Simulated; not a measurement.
**What a trial cell of BaMg2 relaxes into**

Theory: DFT PBE, scalar-relativistic, plane waves, PAW. Cutoff 420 eV, Γ-centred k mesh, Gaussian smearing, no spin polarisation in the final step.

BaMg2 was placed on the sites of a reported Cr2B cell (I4/mcm, No. 140), with Ba in place of B, Mg in place of Cr, at a guessed volume.

```
Ba Mg
1.0
    -3.95411    3.95411    3.29140
     3.95411   -3.95411    3.29140
     3.95411    3.95411   -3.29140
Ba Mg
2 4
Direct
  0.25000 0.25000 0.00000
  0.75000 0.75000 0.00000
  0.66700 0.16700 0.83400
  0.16700 0.33300 0.50000
  0.33300 0.83300 0.16600
  0.83300 0.66700 0.50000
```

Cell and atoms relax at zero pressure; the relaxation can't lower the symmetry of the start.

Energies over the elements count from the elements' standard structures at the same level, with no empirical corrections.

Problem. Which crystal results?

Solution. It keeps I4/mcm (No. 140), but not the shape of the type it started on. Conventional cell: a = 5.932 Å, c = 12.464 Å. Ba has 8 Mg at 3.81 Å and 4 Ba at 4.19 Å; around Mg lie 5 Mg at 2.93–3.10 Å.

```cif
data_structure
_symmetry_space_group_name_H-M 'I4/mcm'
_symmetry_Int_Tables_number 140
_cell_length_a 5.9318
_cell_length_b 5.9318
_cell_length_c 12.4643
_cell_angle_alpha 90.000
_cell_angle_beta 90.000
_cell_angle_gamma 90.000
_cell_volume 438.57
loop_
_atom_site_label
_atom_site_type_symbol
_atom_site_symmetry_multiplicity
_atom_site_Wyckoff_symbol
_atom_site_fract_x
_atom_site_fract_y
_atom_site_fract_z
_atom_site_occupancy
Ba1 Ba 4 a 0.00000 0.00000 0.25000 1
Mg1 Mg 8 h 0.17437 0.67437 0.00000 1
```

Problem. What are its volume, energy, density and gap?

Solution. The volume per atom is 36.55 Å³. The density is 2.82 g/cm³. The energy over the elements is 0.04 eV/atom and the gap on the 10×10×10 mesh is 0 eV (a metal).

The final run used a 10×10×10 mesh on its 6-atom cell and 0.10 eV smearing. The k mesh leaves about 4 meV/atom of noise in metals. Symmetry constrained the relaxation, so the result can be a saddle point. The steps took roughly 19 core-minutes in all.